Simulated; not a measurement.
A relaxation computed with an electronic-structure code, from input to last step.

```yaml
crystal:
  lattice:
    - [3.9888704901, 0.0, 0.0]
    - [0.0, 3.9888704901, 0.0]
    - [0.0, 0.0, 5.7424383436]
  atoms:
    - { symbol: Ti, position: [0.0, 0.5, 0.203] }
    - { symbol: Ti, position: [0.0, 0.5, 0.703] }
    - { symbol: Ti, position: [0.5, 0.0, 0.297] }
    - { symbol: Ti, position: [0.5, 0.0, 0.797] }
    - { symbol: P, position: [0.0, 0.0, 0.0] }
    - { symbol: P, position: [0.5, 0.5, 0.5] }
basis:
  ecutwfc: 420
kpoints:
  mp_grid: { grid: [4, 4, 4] }
hamiltonian:
  xc: pbe
scf:
  occupations: { method: gaussian, width: 0.1 }
  lower_state_search: "off"
output:
  forces: true
  stress: true
  eigenvalues: true
relax:
  adjacent_minimum: "off"
  f_tol: 0.04
  max_steps: 70
  cell: { stress_tol: 0.4 }
```

```bash
dft run input.yaml --threads 1 --pin off --max-ram 2560MiB --backend cpu --events-out ev --progress --plain --runs-dir out
```

Level of theory: DFT PBE, scalar-relativistic, plane waves, PAW.

Of 6 frames 6 are shown, positions in Å and forces in eV/Å; the SCF threshold varies from step to step. Steps run on the plane waves of an earlier cell, with a Pulay correction in the pressure. The basis is chosen afresh for the last frame, the zero of the energies, and at times for earlier ones too; energy and pressure step there, also at an unchanged geometry.

```xyz
6
Lattice="3.9889 0.0000 0.0000 0.0000 3.9889 0.0000 0.0000 0.0000 5.7424" Properties=species:S:1:pos:R:3:forces:R:3 pbc="T T T" step=1 free_energy_over_end_meV_per_atom=214.10 pressure_GPa=13.69
Ti    0.0000    1.9944    1.1657    0.0000    0.0000    1.8258
Ti    0.0000    1.9944    4.0369    0.0000    0.0000    1.8258
Ti    1.9944    0.0000    1.7055    0.0000    0.0000   -1.8258
Ti    1.9944    0.0000    4.5767    0.0000    0.0000   -1.8258
P     0.0000    0.0000    0.0000    0.0000    0.0000    0.0000
P     1.9944    1.9944    2.8712    0.0000    0.0000    0.0000
6
Lattice="4.1253 0.0000 0.0000 0.0000 4.1253 0.0000 0.0000 0.0000 5.6280" Properties=species:S:1:pos:R:3:forces:R:3 pbc="T T T" step=2 free_energy_over_end_meV_per_atom=52.29 pressure_GPa=3.96
Ti    0.0000    2.0626    1.2590    0.0000    0.0000    0.9017
Ti    0.0000    2.0626    4.0730    0.0000    0.0000    0.9017
Ti    2.0626    0.0000    1.5550    0.0000    0.0000   -0.9017
Ti    2.0626    0.0000    4.3689    0.0000    0.0000   -0.9017
P     0.0000    0.0000    0.0000    0.0000    0.0000    0.0000
P     2.0626    2.0626    2.8140    0.0000    0.0000    0.0000
6
Lattice="4.1275 0.0000 0.0000 0.0000 4.1275 0.0000 0.0000 0.0000 5.7190" Properties=species:S:1:pos:R:3:forces:R:3 pbc="T T T" step=3 free_energy_over_end_meV_per_atom=3.06 pressure_GPa=0.84
Ti    0.0000    2.0637    1.4042    0.0000    0.0000    0.1479
Ti    0.0000    2.0637    4.2637    0.0000    0.0000    0.1479
Ti    2.0637    0.0000    1.4553    0.0000    0.0000   -0.1479
Ti    2.0637    0.0000    4.3147    0.0000    0.0000   -0.1479
P     0.0000    0.0000    0.0000    0.0000    0.0000    0.0000
P     2.0637    2.0637    2.8595    0.0000    0.0000    0.0000
6
Lattice="4.1141 0.0000 0.0000 0.0000 4.1141 0.0000 0.0000 0.0000 5.8100" Properties=species:S:1:pos:R:3:forces:R:3 pbc="T T T" step=4 free_energy_over_end_meV_per_atom=0.28 pressure_GPa=-0.45
Ti    0.0000    2.0570    1.4513    0.0000    0.0000    0.0071
Ti    0.0000    2.0570    4.3563    0.0000    0.0000    0.0071
Ti    2.0570    0.0000    1.4537    0.0000    0.0000   -0.0071
Ti    2.0570    0.0000    4.3587    0.0000    0.0000   -0.0071
P     0.0000    0.0000    0.0000    0.0000    0.0000    0.0000
P     2.0570    2.0570    2.9050    0.0000    0.0000    0.0000
6
Lattice="4.1087 0.0000 0.0000 0.0000 4.1087 0.0000 0.0000 0.0000 5.8051" Properties=species:S:1:pos:R:3:forces:R:3 pbc="T T T" step=5 free_energy_over_end_meV_per_atom=0.19 pressure_GPa=0.03
Ti    0.0000    2.0543    1.4512    0.0000    0.0000    0.0004
Ti    0.0000    2.0543    4.3538    0.0000    0.0000    0.0004
Ti    2.0543    0.0000    1.4513    0.0000    0.0000   -0.0004
Ti    2.0543    0.0000    4.3539    0.0000    0.0000   -0.0004
P     0.0000    0.0000    0.0000    0.0000    0.0000    0.0000
P     2.0543    2.0543    2.9026    0.0000    0.0000    0.0000
6
Lattice="4.1087 0.0000 0.0000 0.0000 4.1087 0.0000 0.0000 0.0000 5.8051" Properties=species:S:1:pos:R:3:forces:R:3 pbc="T T T" step=6 free_energy_over_end_meV_per_atom=0.00 pressure_GPa=0.05
Ti    0.0000    2.0543    1.4512    0.0000    0.0000    0.0004
Ti    0.0000    2.0543    4.3538    0.0000    0.0000    0.0004
Ti    2.0543    0.0000    1.4513    0.0000    0.0000   -0.0004
Ti    2.0543    0.0000    4.3539    0.0000    0.0000   -0.0004
P     0.0000    0.0000    0.0000    0.0000    0.0000    0.0000
P     2.0543    2.0543    2.9026    0.0000    0.0000    0.0000
```

The start puts this composition into another compound's structure type, which needn't suit it. At the end the space group is Fm-3m (tolerance 0.05 Å).

It took 31 s on 1 thread of Arm Neoverse V1 (shared host), peak memory 0.37 GiB.

The k mesh is coarse.